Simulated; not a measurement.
The calculation used DFT PBE, scalar-relativistic, plane waves, PAW. All cells share a 420 eV cutoff and Γ-centred k meshes spaced at most about 0.3 Å⁻¹ (about 0.25 or finer for metals, 2π included). No spin polarisation.

Temperature and zero-point effects are left out.

Task: Which of these relaxed structures of Be2CdO3 is the lowest in energy?
A. Space group P6/mmm (No. 191), hexagonal, a = 5.176 Å, c = 3.120 Å. Around Be lie 3 O at 1.49 Å, 5 Be at 2.99–3.12 Å and 6 Cd at 3.37 Å; Cd has 12 O at 3.02 Å, 2 Cd at 3.12 Å and 12 Be at 3.37 Å; around O lie 2 Be at 1.49 Å, 4 O at 2.59 Å and 4 Cd at 3.02 Å.
B. Space group P4/mmm (No. 123), tetragonal, a = 3.296 Å, c = 7.595 Å. Be has 4 O at 1.65 Å; Cd is surrounded by 4 O at 2.33 Å; O on its first site is surrounded by 4 Be at 1.65 Å; O on its second site has 4 Be at 1.65 Å; 1 more site not described.

Result: B. The other, A, lies 45 meV/atom higher. Counting O atoms around Be and Cd (those within 1.25 times the shortest such distance or 1.15 times the sum of covalent radii; the shortest distance is added where it is long for a bond): B has Be 4, Cd 4; A has Be 3, Cd 12 from 3.0 Å. Both come from invented guesses. The lowest form computed isn't among them: it has space group Cmmm (No. 65), 9.6 Å³/atom and lies 89 meV/atom below the best shown.

No dispersion correction is applied, so the spacing and binding between layers, chains or molecules are poorly described (P4/mmm, P6/mmm), and this can change margins and order among such cells. Cells relaxed within their symmetry can be saddle points. Some structure types and database cells were kept out of the candidates from the start, so a known form may be missing.
